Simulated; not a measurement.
All numbers below come from DFT PBE, scalar-relativistic, plane waves, PAW. The final run on the 6-atom cell used 420 eV, a Γ-centred 18×18×18 mesh, 0.10 eV smearing and no spin polarisation.

Formation energies are uncorrected and count from the elements' standard states at the same level.

**Question.** Propose a candidate for a tetragonal metal that holds Ti and 2 more elements, with a formation energy near −2.14 eV/atom and a density near 5.33 g/cm³, in a cell of 6 atoms. Its symmetry should be I4/mmm (No. 139).

**Answer.** Ti3NO2, space group I4/mmm (No. 139). Ti on a site of symmetry 4mm is surrounded by 1 N at 1.97 Å, 5 O at 2.15–2.27 Å and 8 Ti at 2.90–3.02 Å; Ti on a site of symmetry 4/mmm is surrounded by 4 N at 2.14 Å, 2 O at 2.24 Å and 12 Ti at 2.90–3.02 Å; around N lie 2 Ti at 1.97 Å and 4 Ti at 2.14 Å; O has 6 Ti at 2.15–2.27 Å.

```cif
data_structure
_symmetry_space_group_name_H-M 'I4/mmm'
_symmetry_Int_Tables_number 139
_cell_length_a 3.0207
_cell_length_b 3.0207
_cell_length_c 12.9575
_cell_angle_alpha 90.000
_cell_angle_beta 90.000
_cell_angle_gamma 90.000
_cell_volume 118.24
loop_
_atom_site_label
_atom_site_type_symbol
_atom_site_symmetry_multiplicity
_atom_site_Wyckoff_symbol
_atom_site_fract_x
_atom_site_fract_y
_atom_site_fract_z
_atom_site_occupancy
Ti1 Ti 4 e 0.50000 0.50000 0.15177 1
Ti2 Ti 2 a 0.00000 0.00000 0.00000 1
N1 N 2 b 0.50000 0.50000 0.00000 1
O1 O 4 e 0.50000 0.50000 0.32682 1
```

* Volume per atom: 9.85 Å³
* Density: 5.33 g/cm³
* Formation energy: −2.14 eV/atom
* Gap on the 18×18×18 mesh of the 6-atom cell: 0 eV (a metal)

The cell was found from a structure generator's guess, not taken from experiment. Other answers may fit too; this one was computed.

An odd number of electrons in the primitive cell allows no gap without spin; a larger cell or a magnetic state could open one. A structure relaxed within its symmetry needn't be a true minimum.

Wall time of the runs with 6 atoms in the input, where recorded: PBE single point, 71 s; PBE cell relaxation (2 runs), 7.9 to 12 min each. They ran on one thread of Intel Xeon at 2.5 GHz (Skylake/Cascade Lake). Launch command: `dft run input.yaml --threads 1 --pin off --max-ram 2560MiB --backend cpu --events-out ev --progress --plain --runs-dir out`. The times give a sense of scale, and aren't a controlled comparison. The hosts were shared, and the program was a development build.
